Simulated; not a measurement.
Theory: DFT PBE, scalar-relativistic, plane waves, PAW. Settings: cutoff 420 eV, Γ-centred meshes spaced at most about 0.3 Å⁻¹, and about 0.25 Å⁻¹ or finer for metals (2π included), Gaussian smearing. No spin polarisation.

All energies are static (0 K, no zero-point motion).

Question: Which of these relaxed structures of GaBi2Sb3S is the lowest in energy?
A.

```cif
data_structure
_symmetry_space_group_name_H-M 'P3m1'
_symmetry_Int_Tables_number 156
_cell_length_a 4.9915
_cell_length_b 4.9915
_cell_length_c 9.6925
_cell_angle_alpha 90.000
_cell_angle_beta 90.000
_cell_angle_gamma 120.000
_cell_volume 209.14
loop_
_atom_site_label
_atom_site_type_symbol
_atom_site_symmetry_multiplicity
_atom_site_Wyckoff_symbol
_atom_site_fract_x
_atom_site_fract_y
_atom_site_fract_z
_atom_site_occupancy
Ga1 Ga 1 a 0.00000 0.00000 0.17809 1
Sb1 Sb 1 a 0.00000 0.00000 0.48883 1
Sb2 Sb 1 c 0.66667 0.33333 0.08298 1
Sb3 Sb 1 c 0.66667 0.33333 0.39237 1
Bi1 Bi 1 c 0.66667 0.33333 0.72845 1
Bi2 Bi 1 b 0.33333 0.66667 0.87877 1
S1 S 1 b 0.33333 0.66667 0.40586 1
```

B.

```cif
data_structure
_symmetry_space_group_name_H-M 'Amm2'
_symmetry_Int_Tables_number 38
_cell_length_a 4.2246
_cell_length_b 9.1331
_cell_length_c 11.6413
_cell_angle_alpha 90.000
_cell_angle_beta 90.000
_cell_angle_gamma 90.000
_cell_volume 449.16
loop_
_atom_site_label
_atom_site_type_symbol
_atom_site_symmetry_multiplicity
_atom_site_Wyckoff_symbol
_atom_site_fract_x
_atom_site_fract_y
_atom_site_fract_z
_atom_site_occupancy
Ga1 Ga 2 a 0.00000 0.50000 0.55776 1
Sb1 Sb 2 a 0.00000 0.50000 0.18681 1
Sb2 Sb 4 d 0.00000 0.26575 0.97281 1
Bi1 Bi 4 e 0.50000 0.25114 0.77908 1
S1 S 2 a 0.00000 0.50000 0.75165 1
```

C.

```cif
data_structure
_symmetry_space_group_name_H-M 'R3m:H'
_symmetry_Int_Tables_number 160
_cell_length_a 6.5368
_cell_length_b 6.5368
_cell_length_c 16.4255
_cell_angle_alpha 90.000
_cell_angle_beta 90.000
_cell_angle_gamma 120.000
_cell_volume 607.83
loop_
_atom_site_label
_atom_site_type_symbol
_atom_site_symmetry_multiplicity
_atom_site_Wyckoff_symbol
_atom_site_fract_x
_atom_site_fract_y
_atom_site_fract_z
_atom_site_occupancy
Ga1 Ga 3 a 0.00000 0.00000 0.28538 1
Sb1 Sb 9 b 0.50324 0.49676 0.31586 1
Bi1 Bi 3 a 0.66667 0.33333 0.12741 1
Bi2 Bi 3 a 0.33333 0.66667 0.16882 1
S1 S 3 a 0.00000 0.00000 0.14547 1
```

D.

```cif
data_structure
_symmetry_space_group_name_H-M 'P-62m'
_symmetry_Int_Tables_number 189
_cell_length_a 6.4042
_cell_length_b 6.4042
_cell_length_c 5.3848
_cell_angle_alpha 90.000
_cell_angle_beta 90.000
_cell_angle_gamma 120.000
_cell_volume 191.26
loop_
_atom_site_label
_atom_site_type_symbol
_atom_site_symmetry_multiplicity
_atom_site_Wyckoff_symbol
_atom_site_fract_x
_atom_site_fract_y
_atom_site_fract_z
_atom_site_occupancy
Ga1 Ga 1 a 0.00000 0.00000 0.00000 1
Sb1 Sb 3 f 0.56693 0.00000 0.00000 1
Bi1 Bi 2 d 0.33333 0.66667 0.50000 1
S1 S 1 b 0.00000 0.00000 0.50000 1
```

Answer: B. The next of these, D, lies 24 meV/atom higher. Forms: B Amm2; D P-62m; A P3m1; C R3m. Counting S or Sb atoms around Bi and Ga (for each partner element, those within 1.25 times its shortest distance or 1.15 times the sum of covalent radii, where it is the nearest in units of that sum or under 1.3; a plus sign parts groups by distance over the sum of covalent radii; the shortest distance is added where it exceeds 1.18 times the sum of covalent radii; a slash parts the counts of unlike sites): B has Ga 3, Bi 6; D has Ga 5, Bi 6; A has Ga 4+3, Bi 3 from 3.5 Å/5; C has Ga 1+6, Bi 3/3+3. A holds Sb–Sb nets (shortest 3.00 Å) (bonds between like non-metal atoms; other contacts aren't counted). All come from invented guesses. The lowest form computed isn't among them: it has space group P4mm (No. 99), 30.9 Å³/atom and lies 11 meV/atom below the best shown. Even the lowest of the cells shown lies +0.12 eV/atom against the elements.

The k mesh leaves some 4 meV/atom of noise in the energy of each metallic cell. These runs have no spin–orbit coupling, which can matter for Bi and Sb. Cells relaxed within their symmetry can be saddle points. Some types were kept out of the candidates beforehand, so the set may lack a known form.
